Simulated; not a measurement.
A strain series on ZnSe as a honeycomb monolayer with HSE06; the unstrained cell is the r2SCAN minimum. All values are calculated for a non-magnetic cell, which may be hypothetical.

Input of the unstrained run:
```yaml
crystal:
  lattice:
    - [4.0542775447, 0.0, 0.0]
    - [-2.0271387724, 3.5111073477, 0.0]
    - [0.0, 0.0, 24.6]
  atoms:
    - { symbol: Zn, position: [0.3333333333, 0.6666666667, 0.3332776556] }
    - { symbol: Se, position: [0.6666666667, 0.3333333333, 0.333389011] }
  periodic: [true, true, false]
kpoints:
  mp_grid: { grid: [6, 6, 1] }
  band_path:
    path: [[0.0, 0.0, 0.0], [0.5, 0.0, 0.0], [0.3333333333, 0.3333333333, 0.0]]
    npoints: 1
hamiltonian:
  xc: hse06
scf:
  occupations: { method: fixed }
  n_extra_bands: 4
output:
  forces: true
  stress: true
  eigenvalues: true
```

Its main results, and the levels near the gap at the points of the path (eV from the Fermi energy, bands numbered from 0, names kept under strain):
```
Crystal: 2 atoms, lattice volume = 350.181 Å³
Basis set: ecut = 420 eV, 6839 PW (Γ)
Symmetry: 6 space group operations
Space group: P3m1 (ITA 156)
k-points: 7 of 36 (time reversal used)
Free energy (F): -8790.659204 eV
Fermi energy:    -6.539814 eV
--- Forces (eV/Å), atoms counted from 1 ---
  atom   1  Zn      0.00000      0.00000      0.00007
  atom   2  Se      0.00000      0.00000    -0.00008
--- 2D stress c σ (N/m, compression-positive) ---
        0.559913       0.000000       0.000000
        0.000000       0.559913       0.000000
        0.000000       0.000000       0.000000
  P = ½ c Tr σ = 0.5599 N/m
```
```tsv
point	band_11	band_12	band_13	band_14	band_15	band_16
Γ	-1.560	0.000	0.000	3.088	6.054	6.294
M	-4.582	-1.496	-0.232	4.730	5.382	8.697
K	-4.321	-3.005	-0.033	5.543	7.721	8.118
```

Uniaxial +1.0 % along x, other directions held. The input changes in these blocks:
```yaml
crystal:
  lattice:
    - [4.0948203201, 0.0, 0.0]
    - [-2.0474101601, 3.5111073477, 0.0]
    - [0.0, 0.0, 24.6]
  atoms:
    - { symbol: Zn, position: [0.332680613, 0.665361226, 0.3332867593] }
    - { symbol: Se, position: [0.667319387, 0.334638774, 0.3333799073] }
  periodic: [true, true, false]
kpoints:
  mp_grid: { grid: [6, 6, 1] }
  band_path:
    path:
      - [0.0, 0.0, 0.0]
      - [0.5, 0.0, 0.0]
      - [0.3333333333, 0.3333333333, 0.0]
      - [0.328125, 0.333333, 0.0]
    npoints: 1
output:
  forces: true
  stress: true
  eigenvalues: true
  write_density: true
  write_potential: true
  elf: true
  volumetric_format: npy
```

```
Crystal: 2 atoms, lattice volume = 353.683 Å³
Basis set: ecut = 420 eV, 6879 PW (Γ)
Symmetry: 2 space group operations
Space group: Cm (ITA 8)
k-points: 13 of 36 (time reversal used)
Free energy (F): -8790.661673 eV
Fermi energy:    -6.529131 eV
--- Forces (eV/Å), atoms counted from 1 ---
  atom   1  Zn      0.00000    -0.00219      0.00024
  atom   2  Se      0.00000      0.00218    -0.00031
--- 2D stress c σ (N/m, compression-positive) ---
       -0.001800       0.000000       0.000000
        0.000000       0.265724       0.000000
        0.000000       0.000000       0.000000
  P = ½ c Tr σ = 0.1320 N/m
```
```tsv
point	band_11	band_12	band_13	band_14	band_15	band_16
Γ	-1.533	-0.074	0.000	2.985	6.040	6.279
M	-4.558	-1.467	-0.243	4.712	5.354	8.651
K	-4.299	-2.969	-0.044	5.524	7.606	8.094
(0.328,1/3,0)	-4.299	-2.969	-0.044	5.524	7.599	8.095
```

HSE06: the gap goes from 3.088 to 2.985 eV (-0.103 eV).

In-plane biaxial -5.0 %. The input changes in these blocks:
```yaml
crystal:
  lattice:
    - [3.8515636674, 0.0, 0.0]
    - [-1.9257818337, 3.3355519803, 0.0]
    - [0.0, 0.0, 24.6]
  atoms:
    - { symbol: Zn, position: [0.3333333333, 0.6666666667, 0.3230711402] }
    - { symbol: Se, position: [0.6666666667, 0.3333333333, 0.3435955264] }
  periodic: [true, true, false]
```

```
Crystal: 2 atoms, lattice volume = 316.038 Å³
Basis set: ecut = 420 eV, 6191 PW (Γ)
Symmetry: 6 space group operations
Space group: P3m1 (ITA 156)
k-points: 7 of 36 (time reversal used)
Free energy (F): -8790.462477 eV
Fermi energy:    -5.825517 eV
--- Forces (eV/Å), atoms counted from 1 ---
  atom   1  Zn      0.00000      0.00000    -0.07080
  atom   2  Se      0.00000      0.00000      0.07095
--- 2D stress c σ (N/m, compression-positive) ---
        4.305727       0.000000       0.000000
        0.000000       4.305727       0.000000
        0.000000       0.000000       0.000000
  P = ½ c Tr σ = 4.3057 N/m
```
```tsv
point	band_11	band_12	band_13	band_14	band_15	band_16
Γ	-2.580	0.000	0.000	3.383	4.869	5.745
M	-5.324	-1.707	-0.976	4.148	5.074	7.653
K	-4.992	-3.577	-0.699	4.495	7.141	8.542
```

HSE06: the gap goes from 3.088 to 3.383 eV (+0.295 eV).

Uniaxial -5.0 % along y, other directions held. The input changes in these blocks:
```yaml
crystal:
  lattice:
    - [4.0542775447, 0.0, 0.0]
    - [-2.0271387724, 3.3355519803, 0.0]
    - [0.0, 0.0, 24.6]
  atoms:
    - { symbol: Zn, position: [0.3293551448, 0.6587102895, 0.3268513665] }
    - { symbol: Se, position: [0.6706448552, 0.3412897105, 0.3398153001] }
  periodic: [true, true, false]
output:
  forces: true
  stress: true
  eigenvalues: true
  write_density: true
  write_potential: true
  elf: true
  volumetric_format: npy
```

```
Crystal: 2 atoms, lattice volume = 332.672 Å³
Basis set: ecut = 420 eV, 6559 PW (Γ)
Symmetry: 2 space group operations
Space group: Cm (ITA 8)
k-points: 13 of 36 (time reversal used)
Free energy (F): -8790.581816 eV
Fermi energy:    -6.035748 eV
--- Forces (eV/Å), atoms counted from 1 ---
  atom   1  Zn      0.00000    -0.00584    -0.03342
  atom   2  Se      0.00000      0.00584      0.03341
--- 2D stress c σ (N/m, compression-positive) ---
        1.803840       0.000000       0.000000
        0.000000       3.035304       0.000000
        0.000000       0.000000       0.000000
  P = ½ c Tr σ = 2.4196 N/m
```
```tsv
point	band_11	band_12	band_13	band_14	band_15	band_16
Γ	-2.231	-0.414	0.000	3.116	5.188	6.102
M	-5.182	-1.647	-0.783	4.465	5.051	7.948
K	-4.836	-3.496	-0.519	4.856	7.503	7.976
```

HSE06: the gap goes from 3.088 to 3.116 eV (+0.028 eV).

In-plane biaxial +2.0 %. The input changes in these blocks:
```yaml
crystal:
  lattice:
    - [4.1353630956, 0.0, 0.0]
    - [-2.0676815478, 3.5813294946, 0.0]
    - [0.0, 0.0, 24.6]
  atoms:
    - { symbol: Zn, position: [0.3333333333, 0.6666666667, 0.3332776556] }
    - { symbol: Se, position: [0.6666666667, 0.3333333333, 0.333389011] }
  periodic: [true, true, false]
```

```
Crystal: 2 atoms, lattice volume = 364.328 Å³
Basis set: ecut = 420 eV, 7031 PW (Γ)
Symmetry: 6 space group operations
Space group: P3m1 (ITA 156)
k-points: 7 of 36 (time reversal used)
Free energy (F): -8790.649928 eV
Fermi energy:    -6.574472 eV
--- Forces (eV/Å), atoms counted from 1 ---
  atom   1  Zn      0.00000      0.00000      0.00107
  atom   2  Se      0.00000      0.00000    -0.00090
--- 2D stress c σ (N/m, compression-positive) ---
       -1.012596       0.000000       0.000000
        0.000000      -1.012596       0.000000
        0.000000       0.000000       0.000000
  P = ½ c Tr σ = -1.0126 N/m
```
```tsv
point	band_11	band_12	band_13	band_14	band_15	band_16
Γ	-1.379	-0.062	-0.062	2.768	6.079	6.310
M	-4.380	-1.416	-0.178	4.565	5.403	8.645
K	-4.155	-2.788	0.000	5.545	7.353	8.102
```

HSE06: the gap goes from 3.088 to 2.768 eV (-0.320 eV); it turns from direct (Γ) to indirect (K → Γ).

The runs are scalar-relativistic, without spin-orbit coupling.

The meshes of the hybrids are coarse, so their gaps aren't converged to the digits shown.

Time and hardware: 5 timed runs behind this (HSE06 single point; inputs of 2 atoms) took 79 s to 2.8 min of wall time each (median 97 s), on 4 threads of Arm Neoverse V2. Launch command: `dft run input.yaml --threads 4 --pin off --max-ram 5529MiB --backend cpu --events-out ev --progress --plain --runs-dir out`. The hosts were shared, so the times are rough. The program was a development build.
